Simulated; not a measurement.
Method: DFT PBE, scalar-relativistic, plane waves, PAW. Several structures of CdO5 were relaxed, and the powder pattern of one of them was computed from 10° to 70° in 2θ (λ = 1.5406 Å; lines under 1 % are left out).

Cu Kα1 powder pattern (kinematic, no thermal factors).
```json
{"2θ (°)": "18.58", "relative intensity": "100"}
{"2θ (°)": "28.02", "relative intensity": "17"}
{"2θ (°)": "29.94", "relative intensity": "79"}
{"2θ (°)": "31.40", "relative intensity": "58"}
{"2θ (°)": "35.47", "relative intensity": "70"}
{"2θ (°)": "37.66", "relative intensity": "4"}
{"2θ (°)": "41.47", "relative intensity": "86"}
{"2θ (°)": "47.59", "relative intensity": "4"}
{"2θ (°)": "48.84", "relative intensity": "20"}
{"2θ (°)": "53.16", "relative intensity": "30"}
{"2θ (°)": "54.08", "relative intensity": "17"}
{"2θ (°)": "56.80", "relative intensity": "26"}
{"2θ (°)": "57.25", "relative intensity": "36"}
{"2θ (°)": "57.92", "relative intensity": "3"}
{"2θ (°)": "61.16", "relative intensity": "12"}
{"2θ (°)": "62.22", "relative intensity": "8"}
{"2θ (°)": "63.05", "relative intensity": "9"}
{"2θ (°)": "65.54", "relative intensity": "11"}
{"2θ (°)": "66.57", "relative intensity": "9"}
{"2θ (°)": "66.97", "relative intensity": "5"}
{"2θ (°)": "68.79", "relative intensity": "1"}
{"2θ (°)": "69.58", "relative intensity": "16"}
```

Problem. Which structure gives it?
A. Space group P-6m2 (No. 187), hexagonal, a = 3.443 Å, c = 9.545 Å. Cd has 6 O at 2.27 Å; O on a site of symmetry 3m is surrounded by 1 O at 2.19 Å and 3 Cd at 2.27 Å; O on a second site of symmetry 3m has 4 O at 2.20–2.27 Å (long contacts); 1 more site not described.
B. Space group P-62m (No. 189), hexagonal, a = 4.337 Å, c = 4.107 Å. Around Cd lie 12 O at 2.50 Å; O on a site of symmetry m2m has 10 O at 2.48–2.52 Å and 2 Cd at 2.50 Å; around O on a site of symmetry -6 lie 9 O at 2.50–2.52 Å and 3 Cd at 2.50 Å.
C. Space group P6/mmm (No. 191), hexagonal, a = 4.396 Å, c = 8.047 Å. Cd has 6 O at 2.20 Å; O on a site of symmetry 6mm has 1 O at 1.22 Å; O on a site of symmetry mmm has 4 O at 2.20 Å and 2 Cd at 2.20 Å.

Solution. A. Its strongest line, at 2θ = 18.58°, has d = λ/(2 sin θ) = 4.773 Å and is the (0 0 2) reflection of the conventional P-6m2 cell with a = 3.443 Å, c = 9.545 Å. The others have their strongest lines at 23.7° (B); 11.0° (C).

The cells needn't be stable.
